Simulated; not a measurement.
The numbers come from plane-wave PAW DFT: PBE, no spin polarisation, 420 eV, 5×4×8 Γ-centred k points, cold occupations (width 0.0358 eV). Nothing was relaxed.

Computed maps in the lattice plane spanned by a (left to right, 5.64 Å, 17 points from zero) and b (bottom to top, 6.43 Å, 19 points from zero), 90° apart, at height 0.000 along c. The fields are smooth PAW ones with compensation charges, not the true ones near nuclei.

Valence density. Digits on a logarithmic scale: 0 up to 0.03 e/Å³, each further digit a factor of 1.6, 9 from 1.3 e/Å³ up:
```
99965544333344699
99755554332334579
66555544332345566
55444444333456776
64433333334579997
75333333344699999
75433333345699999
75544444445699999
66666554445579997
67999755444556666
79999965444444455
79999965433333345
79999964433333335
67999754333333344
56776543334444445
66655432334455556
99754332334555579
99964433334455699
99965443333445699
```

ELF. Ten even steps from '0' (0.00) to '9' (0.99):
```
86214432111222126
22134432110123212
11234432100123432
43233322111233334
33211111112232123
33211111123320002
33211112234320001
34322222334320002
44332333344332223
43222334433332334
32000234332222234
31000234322111123
32000233211111123
33212322111111123
44333321112233323
12343210012344321
22123210112344312
86212221112344126
99313332112333139
```

Task: The cell is CoSn2. Which atoms lie within 0.2 Å of this plane, and where (fractions of a and b)?

Result: Co at (0.00, 0.00), Sn at (0.17, 0.37), Sn at (0.83, 0.63). The whole cell:
```yaml
crystal:
  lattice:
    - [5.64376, 0.00000, 0.00000]
    - [0.00000, 6.42931, 0.00000]
    - [0.00000, 0.00000, 3.08655]
  atoms:
    - { symbol: Co, position: [0.00000, 0.00000, 0.00000] }
    - { symbol: Co, position: [0.50000, 0.50000, 0.50000] }
    - { symbol: Sn, position: [0.17000, 0.36660, 0.00000] }
    - { symbol: Sn, position: [0.83000, 0.63340, 0.00000] }
    - { symbol: Sn, position: [0.67000, 0.13340, 0.50000] }
    - { symbol: Sn, position: [0.33000, 0.86660, 0.50000] }
```

Origin: a known structure type with other elements, at an estimated volume, so it need not be a known compound. Caveats: no spin polarisation, so a magnetic state may lie lower; atoms or cell far from equilibrium.

Run time: the run behind this (6 atoms in its input) took 94 s of wall time on one thread (processor not recorded). The program was a development build.
